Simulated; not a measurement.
**GdBRh3 with magnetization, scf.max_iter changed**

All numbers are calculated (PBEsol, collinear spin, no spin-orbit coupling; PAW set soft_2, 420 eV, k-mesh 8×8×8), not measured. These are the settings of the reference run.

Cell:

```
Gd Rh B
1.0
     4.16229    0.00000    0.00000
     0.00000    4.16229    0.00000
     0.00000    0.00000    4.16229
Gd Rh B
1 3 1
Cartesian
  0.0000 0.0000 0.0000
  0.0000 2.0811 2.0811
  2.0811 0.0000 2.0811
  2.0811 2.0811 0.0000
  2.0811 2.0811 2.0811
```

The reference run of this cell is solved again as a single point with these keys changed:

| key | reference run | changed run |
| --- | --- | --- |
| magnetization | {spin_polarized: true} | {spin_polarized: true, initial_magnetization: 7} |
| scf.max_iter | not typed | 60 |

Does this change matter?



```
                                    quantity  reference run  changed run
energy, changed less reference (meV an atom)              0          0.0
                              pressure (GPa)            0.0          0.0
                        largest force (eV/Å)           0.00         0.00
                        gap on the mesh (eV)           0.00         0.00
                     moment of the cell (μB)           6.95         6.95
```

The results hardly move, so the changed setting does no harm here. It took 19 iterations.

Caveats: the reference run: Gd without a U keeps its half-filled shell, but its 4f levels lie too near the Fermi level; the reference run: open f or d shells may hold a state above the lowest; a single point, atoms not relaxed again.

Run times: of two timed runs behind this (inputs of 5 atoms), the shorter needed 1.9 s of wall time and the longer 5.1 s, on 8 threads of Intel Xeon Platinum 8581C (Emerald Rapids). Of these: PBEsol cell relaxation, 5.1 s. Launch command: `dft run input.yaml --threads 8 --pin off --max-ram 14336MiB --backend cpu --events-out ev --progress --plain --runs-dir out`. The hosts were shared, and the program was a development build.
